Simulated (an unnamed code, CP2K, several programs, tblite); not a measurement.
Energy against volume for Ga₂SbP, ordered on the wurtzite lattice (P3m1) with 4 atoms a cell, at fixed shape and fractional coordinates, computed by several methods (PBE and r2SCAN, where shown, with plane waves in the unnamed code); the cell shown is that of r2SCAN. With free coordinates or axes held, a curve is too stiff, and on another method's shape its minimum isn't the method's own volume. Space group P3m1 (No. 156), trigonal; a = 4.086 Å, c = 6.757 Å in the conventional setting, 24.42 Å³ an atom. P is surrounded by 4 Ga at 2.37–2.46 Å; Sb is surrounded by 4 Ga at 2.57–2.65 Å; Ga is surrounded by 1 P at 2.37 Å and 3 Sb at 2.57 Å; Ga is surrounded by 3 P at 2.46 Å and 1 Sb at 2.65 Å. No spin polarisation. The prototype was imposed, so other structures may be more stable. Energies count from each curve's lowest point; fits are third-order Birch-Murnaghan.

```cif
data_structure
_symmetry_space_group_name_H-M 'P3m1'
_symmetry_Int_Tables_number 156
_cell_length_a 4.0855
_cell_length_b 4.0855
_cell_length_c 6.7573
_cell_angle_alpha 90.000
_cell_angle_beta 90.000
_cell_angle_gamma 120.000
_cell_volume 97.68
loop_
_atom_site_label
_atom_site_type_symbol
_atom_site_symmetry_multiplicity
_atom_site_Wyckoff_symbol
_atom_site_fract_x
_atom_site_fract_y
_atom_site_fract_z
_atom_site_occupancy
P1 P 1 c 0.66667 0.33333 0.99923 1
Sb1 Sb 1 b 0.33333 0.66667 0.49738 1
Ga1 Ga 1 c 0.66667 0.33333 0.64880 1
Ga2 Ga 1 b 0.33333 0.66667 0.10459 1
```

Q: r2SCAN, on the shape of its own relaxed cell, gives

| V (Å³/atom) | E (meV/atom) |
| --- | --- |
| 22.955 | 20.44 |
| 23.687 | 4.81 |
| 24.420 | 0.00 |
| 25.152 | 4.34 |
| 25.885 | 16.38 |

What equilibrium volume and bulk modulus follow?

A: V₀ = 24.42 Å³ an atom and B₀ = 66 GPa.

GFN2-xTB (tblite), on the shape of the cell shown, as a cluster of 72 atoms at the zone centre:
```tsv
V (Å³/atom)	E (meV/atom)
21.489	326.40
22.955	176.07
24.420	81.85
25.885	28.13
27.350	0.00
```
The lowest point is an end point, so the minimum isn't bracketed.

Q: PBE/SZV (CP2K), on the shape of the cell shown, gives
```
V (Å³/atom)  E (meV/atom)
     21.489        216.28
     22.955         88.84
     24.420         21.87
     25.885          0.00
     27.350         10.55
```
What equilibrium volume and bulk modulus follow?

A: V₀ = 26.07 Å³ an atom and B₀ = 61 GPa.

GFN1-xTB (tblite), on the shape of the cell shown, as a cluster of 72 atoms at the zone centre:
```tsv
V (Å³/atom)	E (meV/atom)
21.489	270.22
22.955	112.80
24.420	30.55
25.885	0.00
27.350	5.49
```
V₀ = 26.34 Å³ an atom and B₀ = 62 GPa.

PBE/DZVP (CP2K), on the shape of the cell shown:
```csv
V (Å³/atom),E (meV/atom)
21.489,156.73
22.955,56.11
24.420,8.63
25.885,0.00
27.350,18.78
```
V₀ = 25.55 Å³ an atom and B₀ = 56 GPa.

Wall times, where recorded: r2SCAN single point in the unnamed code (5 runs, 4 atoms), 8.8 to 11 s each on 2 threads. They ran on Arm Neoverse V1. Each time covers all that its run computed. The hosts were shared with other jobs. The unnamed code was a development build.
